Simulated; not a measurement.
Levels of theory for Si2Sn (ordering on diamond)

All numbers come from an electronic-structure code. Values at 0 K without nuclear motion; no magnetic order is allowed, and the phase may be a hypothetical one.

The cell is Si2Sn, ordered on the diamond lattice (P-3m1) with 6 atoms a cell; cell and atoms were relaxed with r2SCAN. Space group P-3m1 (No. 164), trigonal; conventional cell a = 4.120 Å, c = 10.085 Å, 24.71 Å³ an atom. Around Si lie 4 Si at 2.35–2.48 Å; around Si lie 1 Si at 2.35 Å and 3 Sn at 2.55 Å; around Sn lie 3 Si at 2.55 Å and 1 Sn at 2.82 Å.

```
CELL_PARAMETERS angstrom
4.12036 0.00000 0.00000
-2.06018 3.56833 0.00000
0.00000 0.00000 10.08452
ATOMIC_POSITIONS crystal
Si 0.66667 0.33333 0.53494
Si 0.33333 0.66667 0.23219
Sn 0.00000 0.00000 0.86006
Si 0.33333 0.66667 0.46506
Sn 0.00000 0.00000 0.13994
Si 0.66667 0.33333 0.76781
```

Relaxed lattice by functional, symmetry kept:

| functional | k mesh | a (Å) | c (Å) | volume (Å³/atom) |
| --- | --- | --- | --- | --- |
| PBE | 12×12×4 | 4.148 | 10.172 | 25.26 |
| r2SCAN | 6×6×2 | 4.120 | 10.085 | 24.71 |

On this one geometry the levels give:

| level | k mesh | gap (eV) | kind | edges | least direct gap (eV) | rough cost |
| --- | --- | --- | --- | --- | --- | --- |
| PBE | 12×12×4 | 0.07 | direct | Γ | 0.07 | 50 core-seconds |
| PBE+SOC | 12×12×4 | 0.02 | direct | Γ | 0.02 | 4 core-minutes |
| r2SCAN | 12×12×4 | 0.31 | direct | Γ | 0.31 | 80 core-seconds |
| HSE06 | 6×6×2 | 0.62 | direct | Γ | 0.62 | 9 core-minutes |

All runs use a smearing of 0.02 eV.
Wave cutoffs: 420 eV, 500 eV (r2SCAN). Gaps under 0.1 eV (PBE, PBE+SOC) can't be told from a closed one: the bands may be in normal order or already inverted, which a gap's size doesn't show.
Costs come from shared machines and give only the order; PBE's includes the band path. The runs had 4 threads of Arm Neoverse N1, with other jobs on the host.

The HSE06 gap is direct at Γ: 0.62 eV. Spin-orbit coupling changes the PBE gap by -0.05 eV, to 0.02 eV. With so small a gap spin-orbit coupling can invert the bands, which the size of the gap doesn't show: the edges may have crossed and parted again.

r2SCAN covers 44 % of the step from PBE to HSE06, while HSE06 needs about 7 times r2SCAN's cost (on a coarser mesh). Spin-orbit coupling moves the least or the direct gap by up to 0.05 eV, so it is at the margin where a tenth of an eV counts. Among these functionals the gap stays direct.

Only the levels marked +SOC include spin-orbit coupling.

The meshes of the hybrids are coarse, so their gaps aren't converged to the digits shown.
